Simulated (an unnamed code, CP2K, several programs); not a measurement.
Energy against volume for AgRhO2, 3R delafossite, at fixed shape and fractional coordinates, computed by several methods (PBE and r2SCAN, where shown, with plane waves in the unnamed code); the cell shown is that of r2SCAN. With free coordinates or axes held, a curve is too stiff, and on another method's shape its minimum isn't the method's own volume. Space group R-3m (No. 166), trigonal; a = 3.074 Å, c = 18.686 Å in the conventional setting, 12.75 Å³ an atom. Ag has 2 O at 2.10 Å; Rh has 6 O at 2.04 Å; O has 3 Rh at 2.04 Å and 1 Ag at 2.10 Å. The structure was generated, not taken from experiment, and needn't be the ground state; spin polarisation is off. Energies count from each curve's lowest point; fits are third-order Birch-Murnaghan.

Space group R-3m:H (No. 166). a = 3.074 Å, b = 3.074 Å, c = 18.686 Å, α = 90.00°, β = 90.00°, γ = 120.00°
```
atom  site  symmetry       x       y       z
  Ag    3a       -3m  0.0000  0.0000  0.0000
  Rh    3b       -3m  0.3333  0.6667  0.1667
   O    6c        3m  0.0000  0.0000  0.1126
```

light PBE (260 eV and a coarse mesh), on the shape of the cell shown:
```
V (Å³/atom)  E (meV/atom)
     11.727         37.79
     12.237          6.36
     12.747         17.59
     13.257          0.00
     13.767         32.92
     14.277         71.98
```
The points scatter about the fit by more than 0.3 meV an atom, since at so low a cutoff the number of plane waves jumps with the volume, so no fit is quoted.

PBE, on the shape of its own relaxed cell:
```tsv
V (Å³/atom)	E (meV/atom)
12.338	26.81
12.732	6.31
13.126	0.00
13.519	5.59
13.913	21.08
```
V₀ = 13.13 Å³ an atom and B₀ = 161 GPa.

PBE/SZV (CP2K), on the shape of the cell shown:
```csv
V (Å³/atom),E (meV/atom)
11.217,348.00
11.982,151.67
12.747,44.22
13.512,0.00
14.277,0.91
```
V₀ = 13.87 Å³ an atom and B₀ = 146 GPa.

Q: r2SCAN, on the shape of its own relaxed cell, gives
```
V (Å³/atom)  E (meV/atom)
     11.982         29.48
     12.365          6.93
     12.747          0.00
     13.130          6.18
     13.512         23.34
```
What equilibrium volume and bulk modulus follow?

A: V₀ = 12.75 Å³ an atom and B₀ = 183 GPa.

Q: PBE/DZVP (CP2K), on the shape of the cell shown, gives

| V (Å³/atom) | E (meV/atom) |
| --- | --- |
| 11.217 | 208.54 |
| 11.982 | 68.65 |
| 12.747 | 6.70 |
| 13.512 | 0.00 |
| 14.277 | 32.46 |

What equilibrium volume and bulk modulus follow?

A: V₀ = 13.23 Å³ an atom and B₀ = 159 GPa.

Wall-clock times with 4 atoms in the input, where recorded: PBE single point in the unnamed code (11 runs), 0.62 to 2.9 s each; r2SCAN single point in the unnamed code (5 runs), 6.1 to 6.5 s each. They ran on 2 threads of Arm Neoverse V1. The times give a sense of scale. The hosts were shared, so the times are rough. The unnamed code was a development build.
